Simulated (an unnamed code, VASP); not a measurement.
CuO in VASP and in the unnamed code

```
CELL_PARAMETERS angstrom
0.00000 2.37290 2.37290
2.37290 0.00000 2.37290
2.37290 2.37290 0.00000
ATOMIC_POSITIONS crystal
Cu 0.00000 0.00000 0.00000
O 0.25000 0.25000 0.25000
```

Change from the starting cell: volume scaled by 1.06.

Alike in both runs: task single point; functional PBE; k mesh 10 × 10 × 10; occupations fermi-dirac, width 0.05 eV; no spin polarisation.

|  | VASP | unnamed code |
| --- | --- | --- |
| version | VASP 6.6.1 | unnamed code |
| potentials or method | VASP PAW PBE potentials, release 64 (Cu, O) | unnamed-code PAW |
| plane-wave cutoff (eV) | 520 | 420 |
| valence electrons in the cell | 17 | 25 |

VASP gave:

```
gap on the k mesh at the Fermi level (eV) : none
pressure (GPa)                            : -13.7
```

Problem. Estimate the unnamed code's values.

Solution. gap on the k mesh at the Fermi level (eV): none; pressure (GPa): -14.1.

A gap of «none» marks a metal or a gap that the smearing closes. With one functional, cell and mesh, what is left measures potentials, basis and numerics. The two sets of potentials don't hold the same shells in valence.

Caveats: an odd number of electrons without spin polarisation forces a metal; a magnetic or distorted state may lie lower; the run has no spin polarisation; semilocal functionals often make such compounds metallic where correlation or magnetic order opens a gap, which also shifts bond lengths; the pressure holds a Pulay correction of +0.6 GPa for the finite cutoff (unnamed code).

Cost of the runs:

|  | VASP | unnamed code |
| --- | --- | --- |
| wall time | not given | 2.5 s |
| run on | 1 core | 2 threads |
| processor | Intel Xeon 6975P-C (Granite Rapids) | AMD EPYC (Zen 3) |
| launch command | `mpirun -np 1 vasp_std > vasp.out` | `dft run input.yaml --threads 2 --pin off --max-ram 5632MiB --backend cpu --events-out ev --progress --plain --runs-dir out` |

Each time is that of a single run on a shared host, so it is rough. A run may also have computed things that aren't shown. The unnamed code was a development build. These times show the scale of the cost.
